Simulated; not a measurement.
Level of theory: DFT PBE, scalar-relativistic, plane waves, PAW. All cells share a 420 eV cutoff and Γ-centred k meshes spaced at most about 0.3 Å⁻¹ (2π included). No spin polarisation.

All energies are static (0 K, no zero-point motion).

Compare these two cells of ScSbS3, each relaxed at this level.

A.

```cif
data_structure
_symmetry_space_group_name_H-M 'P4mm'
_symmetry_Int_Tables_number 99
_cell_length_a 4.6298
_cell_length_b 4.6298
_cell_length_c 6.5106
_cell_angle_alpha 90.000
_cell_angle_beta 90.000
_cell_angle_gamma 90.000
_cell_volume 139.55
loop_
_atom_site_label
_atom_site_type_symbol
_atom_site_symmetry_multiplicity
_atom_site_Wyckoff_symbol
_atom_site_fract_x
_atom_site_fract_y
_atom_site_fract_z
_atom_site_occupancy
Sc1 Sc 1 b 0.50000 0.50000 0.45326 1
Sb1 Sb 1 a 0.00000 0.00000 0.83180 1
S1 S 2 c 0.00000 0.50000 0.62162 1
S2 S 1 a 0.00000 0.00000 0.20796 1
```

B.

```cif
data_structure
_symmetry_space_group_name_H-M 'P-6m2'
_symmetry_Int_Tables_number 187
_cell_length_a 4.1188
_cell_length_b 4.1188
_cell_length_c 7.9259
_cell_angle_alpha 90.000
_cell_angle_beta 90.000
_cell_angle_gamma 120.000
_cell_volume 116.44
loop_
_atom_site_label
_atom_site_type_symbol
_atom_site_symmetry_multiplicity
_atom_site_Wyckoff_symbol
_atom_site_fract_x
_atom_site_fract_y
_atom_site_fract_z
_atom_site_occupancy
Sc1 Sc 1 b 0.00000 0.00000 0.50000 1
Sb1 Sb 1 c 0.33333 0.66667 0.00000 1
S1 S 2 i 0.66667 0.33333 0.79637 1
S2 S 1 d 0.33333 0.66667 0.50000 1
```

Problem. Which is lower in energy, and by how much?

Solution. B is lower, by 17 meV/atom. A has space group P4mm (No. 99), 27.9 Å³/atom and a gap of 0.58 eV on its mesh; B has space group P-6m2 (No. 187), 23.3 Å³/atom and a gap of 0.42 eV. Counting S atoms around Sb and Sc (those within 1.25 times the shortest such distance or 1.15 times the sum of covalent radii, 1.27 where that leaves under three; a plus sign parts nearer from farther groups), A has Sc 4, Sb 1+4 and B has Sc 3, Sb 6. Both come from invented guesses. Shaken at random and relaxed again, B falls into a cell with space group Cm (No. 8), 0.33 eV/atom lower and the lowest form computed, so it is a saddle point or a shallow minimum.

Weakly bound directions are ill-defined at this level, which has no dispersion term (P4mm), and this can change margins and order among such cells. These runs have no spin–orbit coupling, which can matter for Sb. Kohn–Sham gaps at this level usually fall short of measured ones. The missing spin–orbit coupling can work the other way here. Cells without such a test can be saddle points. Some types were kept out of the candidates beforehand, so the set may lack a known form.
